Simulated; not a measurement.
All numbers below come from DFT PBE, scalar-relativistic, plane waves, PAW, and for the lanthanide a 4f-in-core norm-conserving potential. All cells share a 690 eV cutoff and Γ-centred k meshes spaced at most about 0.3 Å⁻¹ (about 0.25 or finer for metals, 2π included). Collinear spin in cells that started with moments and kept them past the coarse steps, no spin elsewhere.

These are static total energies at zero pressure. All come from trial cells, and lower structures may exist.

**Question.** Order these relaxed structures of HoNbSe₃ by energy, lowest first, with the energy over the lowest of them.
A.

```
Ho Nb Se
1.0
     5.01116    0.00000    0.00000
     0.00000    5.01116    0.00000
     0.00000    0.00000    5.01116
Ho Nb Se
1 1 3
Direct
  0.50000 0.50000 0.50000
  0.00000 0.00000 0.00000
  0.50000 0.00000 0.00000
  0.00000 0.00000 0.50000
  0.00000 0.50000 0.00000
```

B.

```
Ho Nb Se
1.0
     4.69603    0.00000    0.00000
    -2.34801    4.06688    0.00000
     0.00000    0.00000    7.80493
Ho Nb Se
1 1 3
Direct
  0.00000 0.00000 0.93022
  0.00000 0.00000 0.28281
  0.33333 0.66667 0.16971
  0.66667 0.33333 0.16971
  0.00000 0.00000 0.59337
```

C.

```
Ho Nb Se
1.0
     4.87003    0.00000    0.00000
     0.00000    4.87003    0.00000
     0.00000    0.00000    6.57709
Ho Nb Se
1 1 3
Direct
  0.00000 0.00000 0.79943
  0.50000 0.50000 0.72612
  0.00000 0.50000 0.58198
  0.50000 0.50000 0.08310
  0.50000 0.00000 0.58198
```

**Answer.** C (0 meV/atom), A (282 meV/atom), B (627 meV/atom). Forms: C P4mm; A cubic perovskite type, Pm-3m; B P6mm. Counting Se atoms around Ho and Nb (those within 1.25 times the shortest such distance or 1.15 times the sum of covalent radii, 1.27 where that leaves under three; a plus sign parts nearer from farther groups): C has Ho 4, Nb 1+4; A has Ho 12, Nb 6; B has Ho 1+6, Nb 1+6.

Weakly bound directions are ill-defined at this level, which has no dispersion term (P4mm), and this can change margins and order among such cells. A magnetic state wasn't ruled out in cells without spin, among them P6mm. Cells relaxed within their symmetry can be saddle points. Some candidate types were left out of the draw beforehand, so a known form may be missing.

The lanthanide is trivalent by construction, without f bands, f moments or other valences.

Time and hardware: 3 of the runs behind this (PBE cell relaxation; inputs of 5 atoms) took 3.7 to 8.8 min of wall time each, on one thread of Intel Xeon at 2.7 GHz. Launch command: `dft run input.yaml --threads 1 --pin off --max-ram 2560MiB --backend cpu --events-out ev --progress --plain --runs-dir out`. The hosts were shared, and the program was a development build.
